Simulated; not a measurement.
Level of theory: DFT PBE, scalar-relativistic, plane waves, PAW. All cells share a 420 eV cutoff and Γ-centred k meshes spaced about 0.3 Å⁻¹ or finer (0.25 for metals, 2π included). No spin polarisation.

These are static total energies at zero pressure.

Compare these two cells of Zr₂H, each relaxed at this level.

1.

```xyz
6
Lattice="4.6487 0.0000 0.0000 0.0000 4.6487 0.0000 0.0000 0.0000 4.6487" Properties=species:S:1:pos:R:3 pbc="T T T"
Zr    3.4865    1.1622    1.1622
Zr    3.4865    3.4865    3.4865
Zr    1.1622    3.4865    1.1622
Zr    1.1622    1.1622    3.4865
H     2.3243    2.3243    2.3243
H     0.0000    0.0000    0.0000
```

2.

```xyz
6
Lattice="-2.3246 2.3246 4.4115 2.3246 -2.3246 4.4115 2.3246 2.3246 -4.4115" Properties=species:S:1:pos:R:3 pbc="T T T"
Zr    0.0000    0.0000    6.6113
Zr    0.0000    0.0000    2.2116
Zr    2.3246    0.0000    0.0059
Zr    2.3246    0.0000    4.4056
H     0.0000    0.0000    0.0000
H     0.0000    2.3246    2.2057
```

**Question.** Which would you expect to be lower, and how large is the difference?

**Answer.** Cell 1 is lower, by 66 meV/atom. Cell 1 has the cuprite type, space group Pn-3m (No. 224), 16.7 Å³/atom and no gap on its mesh; cell 2 has the anti-anatase type, space group I4_1/amd (No. 141), 15.9 Å³/atom and no gap. Counting H atoms around Zr (those within 1.25 times the shortest such distance or 1.15 times the sum of covalent radii, 1.27 where that leaves under three), cell 1 has Zr 2 and cell 2 has Zr 3. The lower one is the more open, so pressure narrows the difference. Both come from trial cells of a structure search.

With hydrogen, zero-point motion can shift such differences by 10 meV/atom or more. Trial moments fell under 0.15 μB along the way in Pn-3m and I4_1/amd; another start might hold them. With atoms moved at random, cell 2 ended within 5 meV/atom of its own energy, in a cell of lower symmetry. With atoms moved at random, cell 1 came back.

Wall-clock times, where recorded: PBE single point (2 runs, 6 atoms), 3.6 to 12 s each on one thread; PBE cell relaxation (2 runs, 6 atoms), 13 to 55 s each on one thread; PBE phonon run, 1.7 min on 3 threads. They ran on Intel Xeon 6975P-C (Granite Rapids). Launch command of the longest: `dft run input.yaml --threads 3 --pin off --max-ram 7680MiB --backend cpu --events-out ev --progress --plain --runs-dir out`. This isn't a like-for-like benchmark. The hosts were shared, so the times are rough. The program was a development build.
